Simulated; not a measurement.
The calculation used an electronic-structure code, DFT PBE, scalar-relativistic, plane waves, PAW. Settings: cutoff 420 eV, Γ-centred meshes spaced at most about 0.3 Å⁻¹, and about 0.25 Å⁻¹ or finer for metals (2π included), Gaussian smearing. Cells run with spin keep no moment; the others have no spin polarisation.

All energies are static (0 K, no zero-point motion).

**Question.** Order these relaxed structures of VMo2S6 by energy, lowest first, with the energy over the lowest of them.
A. Space group P-62m (No. 189), hexagonal, a = 5.532 Å, c = 7.301 Å. V is surrounded by 6 S at 2.36 Å and 6 Mo at 3.19 Å; around Mo lie 6 S at 2.41 Å, 3 Mo at 3.19 Å and 3 V at 3.19 Å; around S lie 1 V at 2.36 Å and 2 Mo at 2.41 Å.
B. Space group P-3m1 (No. 164), trigonal, a = 3.188 Å, c = 20.339 Å. V is surrounded by 6 S at 2.35 Å; Mo is surrounded by 6 S at 2.43 Å; S on its first site has 3 V at 2.35 Å; S on its second site is surrounded by 3 Mo at 2.43 Å; 1 more site not described.
C. Space group P-31m (No. 162), trigonal, a = 5.512 Å, c = 6.931 Å. Around V lie 6 S at 2.36 Å and 6 Mo at 3.18 Å; around Mo lie 6 S at 2.42 Å, 3 Mo at 3.18 Å and 3 V at 3.18 Å; S is surrounded by 1 V at 2.36 Å and 2 Mo at 2.42 Å.

**Answer.** A (0 meV/atom), C (156 meV/atom), B (169 meV/atom). Counting S atoms around Mo and V (those within 1.25 times the shortest such distance or 1.15 times the sum of covalent radii): A has V 6, Mo 6; C has V 6, Mo 6; B has V 6, Mo 6. All come from invented guesses. Shaken at random and relaxed again, B came back.

For metals, differences of a few meV/atom aren't resolved. Weakly bound directions are ill-defined at this level, which has no dispersion term (P-62m, P-31m, P-3m1), and this can change margins and order among such cells. In P-62m, P-31m an odd number of electrons in the primitive cell allows no gap without spin; a larger cell or a magnetic state could open one. No Hubbard U is applied to the 3d shell of V. Cells without such a test can be saddle points. Some candidate types were left out of the draw beforehand, so a known form may be missing.
